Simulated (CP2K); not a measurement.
Runs of CP2K 2026.2 on CuO. It takes space group P4/nmm (No. 129, tetragonal). Conventional cell: a = 3.175 Å, b = 3.175 Å, c = 4.650 Å, α = 90.00°, β = 90.00°, γ = 90.00°. Around Cu (site symmetry -4m2) lie 4 O at 2.02 Å and 4 Cu at 2.25 Å. O (site symmetry 4mm) is surrounded by 4 Cu at 2.02 Å. The cell was built by a generator and needn't be a form met in nature.

```csv
task,level,potentials or basis,cell,k mesh,smearing,EPS_DEFAULT,k points reduced by the point group,NGRIDS,points a segment of the path (NPOINTS),bands added on the path,gap on the mesh (eV),pressure (GPa),largest force (eV/Å)
band structure,LDA,"GTH_POTENTIALS Cu GTH-PADE-q11, O GTH-PADE-q6; TZVP-MOLOPT-PBE-GTH basis",as given,8 × 8 × 6,fermi-dirac 0.05 eV,1.0E-9,yes,4,10,2,none,6.9,1.41
band structure,r2SCAN,"POTENTIAL_UZH Cu GTH-SCAN-q11, O GTH-SCAN-q6; TZVP-MOLOPT-SCAN-GTH basis",as given,8 × 8 × 6,fermi-dirac 0.05 eV,1.0E-10,yes,4,10,4,none,12.7,1.41
relaxation of cell and atoms,PBE,"POTENTIAL_UZH Cu GTH-PBE-q11, O GTH-PBE-q6; TZVP-MOLOPT-PBE-GTH basis",relaxed,6 × 6 × 5,fermi-dirac 0.1 eV,1.0E-9,-,4,-,-,none,0.0,0.01
band structure,PBEsol,"POTENTIAL_UZH Cu GTH-PBE-q11, O GTH-PBE-q6; TZVP-MOLOPT-PBE-GTH basis",as given,8 × 8 × 6,fermi-dirac 0.0259 eV,1.0E-9,yes,5,10,2,none,(b),1.05
band structure,PBE,"POTENTIAL_UZH Cu GTH-PBE-q11, O GTH-PBE-q6; TZVP-MOLOPT-PBE-GTH basis",as given,8 × 8 × 6,fermi-dirac 0.05 eV,1.0E-9,yes,4,10,6,none,19.6,(a)
```

Alike in all rows: no spin polarisation.

Task: Estimate the missing entries.

Result: (a) 0.72; (b) 13.6.

Caveats: the basis of atomic orbitals isn't converged, which shifts pressures, moduli and gaps; the run has no spin polarisation; semilocal functionals often make such compounds metallic where correlation or magnetic order opens a gap, which also shifts bond lengths; forces of over 1 eV/Å show positions far from the minimum, so gaps and moduli don't describe the material at rest (some runs); the potentials were made for another functional, which shifts forces and pressure (some runs); so large a pressure means that the cell lies far from this level's equilibrium, or that cutoff or potentials fall short (some runs).

A gap of «none» marks a metal or a gap under the smearing width.

Wall times with 4 atoms in the input: PBEsol band structure, 77 s on 2 MPI ranks; LDA band structure, 84 s on 2 MPI ranks; PBE band structure, 85 s on 2 MPI ranks; r2SCAN band structure, 3.5 min on 2 MPI ranks; PBE cell relaxation, 66 min on 2 threads. They ran on AMD EPYC (Zen 3) or Arm Neoverse V1. Launch command of the longest: `OMP_NUM_THREADS=2 cp2k.psmp -i cuo_vcrelax.inp -o cuo_vcrelax.out`. Each time covers all that its run computed. The hosts were shared with other jobs.
